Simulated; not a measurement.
## ZrP (CsCl-type structure)

Method: PBEsol, scalar-relativistic; no spin polarisation; PAW, 420 eV, 10×10×10 k-mesh, Gaussian smearing of 0.05 eV; PAW files: the program's generated set soft_2.

```
Zr P
1.0
     3.22229    0.00000    0.00000
     0.00000    3.22229    0.00000
     0.00000    0.00000    3.22229
Zr P
1 1
Direct
  0.00000 0.00000 0.00000
  0.50000 0.50000 0.50000
```

The start was a prototype's sites filled with these elements. The Crystallography Open Database lists the compound in space group Fm-3m (rock salt), so this is a trial structure.

Path: Γ–X–M–Γ–R–X | R–M, with Γ = (0.000, 0.000, 0.000), X = (0.000, 0.500, 0.000), M = (0.500, 0.500, 0.000), R = (0.500, 0.500, 0.500) in reciprocal vectors of the calculation's cell.

Task: Is it a metal or an insulator, and if it has a gap, where are the band edges on this path?

Result: A metal: bands cross the Fermi level.

Bands as a text map, energy in eV from the Fermi level (dashes), each leg drawn with the same width:
```
  5.57 |      * **    *  *       *  *  *  * *********
  5.14 |    *  ** *  * *   *            ****         
  4.71 |   *     ****          **                 *  
  4.29 |      *    *    *       *   *       **       
  3.86 |  * *****   *   *  ** **     *   * * **      
  3.43 |**** *      **** ** ***    * *    *    *   **
  3.00 |         *         *       *  *       *      
  2.57 |          *  * *  *             *       *    
  2.14 |    *      *     *       **   ** *       *   
  1.71 |            * * *         *   *        *  * *
  1.29 |   *         ***   *     *     **          **
  0.86 |  *          *      *  **      *             
  0.43 |**             *     **         *       *    
  0.00 |--*---------*---**--*------------*--------*--
 -0.43 |   *    ****    ****  *           *      *   
 -0.86 |    ****  * *  *                ** *         
 -1.29 |    ******   **                   **     ****
 -1.71 | ***    *              *       *  *          
 -2.14 |**       *          ***                      
 -2.57 |  *       *        *   ***       *      *    
 -3.00 |           *     **     * *                  
 -3.43 |   *        ***** *           * *          **
 -3.86 |             * *         *             *  *  
 -4.29 |            *   **         *   *         *   
 -4.71 |    *                     *  ***      * *    
 -5.14 |           *               * ** *    ***     
 -5.57 |     *    *                 *    *  **       
 -6.00 |      *  *                                   
        Γ      X      M      Γ      R      XR       M
```

The calculation's cell holds 17 valence electrons, an odd number. Without magnetic order each band takes two, so one stays part-filled and the crystal must be a metal. (Only strong correlation, outside this picture, could make a Mott insulator of it.) A formal count (Zr⁴⁺, P³⁻) leaves 1 electron a formula unit beyond the anions' closed shells. It goes into the bands above the anion p states, which fits the metal found.

Spin polarisation wasn't tried.

Cost: the PBEsol single point behind this (2 atoms in its input) took 3.2 s of wall time on 4 threads (processor not recorded). Launch command: `dft run input.yaml --threads 4 --pin off --max-ram 4096MiB --backend cpu --events-out ev --progress --plain --runs-dir out`. The program was a development build.
